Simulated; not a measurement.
Structures of Rb₃Co: which is lowest?

Plane-wave DFT with scalar-relativistic PAW potentials, cutoff 420 eV, Γ-centred meshes chosen by cell and gap, Gaussian smearing with energies taken to zero width. Every cell was relaxed (cell and atoms) in a run of its own, within the symmetry of its start. Functional: PBE.

Relaxed structures (starts from databases or built by putting these elements on another compound's sites):
A. P6_3/mmc, 8 atoms in the computed cell, a = 8.803 Å, c = 6.522 Å; sites (symmetry × multiplicity) Rb mm2 × 6, Co -6m2 × 2; start: built
B. Fm-3m, 4 atoms in the computed cell, a = 9.463 Å; sites (symmetry × multiplicity) Rb -43m × 8 + m-3m × 4, Co m-3m × 4; start: built
C. Pm-3m, 4 atoms in the computed cell, a = 6.089 Å; sites (symmetry × multiplicity) Rb 4/mm.m × 3, Co m-3m × 1; start: built

Problem. Rank them by energy. Could pressure change the order?

Solution.
| structure | group | E − E(lowest) (meV/atom) | V (Å³/atom) | gap on mesh (eV) |
| --- | --- | --- | --- | --- |
| A | P6_3/mmc | 0.0 | 54.71 | 0.00 |
| B | Fm-3m | 18.3 | 52.95 | 0.00 |
| C | Pm-3m | 24.1 | 56.44 | 0.00 |

A is lowest, 18 meV/atom under B. B is denser by 1.76 Å³/atom, so pressure favours it: ΔE/ΔV, with ΔE in eV and 1 eV/Å³ = 160.2 GPa, gives about 1.7 GPa for equal enthalpy if both cells were rigid, a rough figure since the two compress differently. Other structures may lie lower than all of these, and vibrations aren't counted.

Magnetic cells started from one order each; another order can shift an energy by tens of meV per atom.

Cost: 3 timed runs behind this (PBE cell relaxation; inputs of 4 to 8 atoms) took 60 s to 6 min of wall time each, on one thread of Intel Xeon 6975P-C (Granite Rapids) or Intel Xeon Platinum 8259CL (Skylake/Cascade Lake). Launch command: `dft run input.yaml --threads 1 --pin off --max-ram 2560MiB --backend cpu --events-out ev --progress --plain --runs-dir out`. The hosts were shared, so the times are rough. The program was a development build.
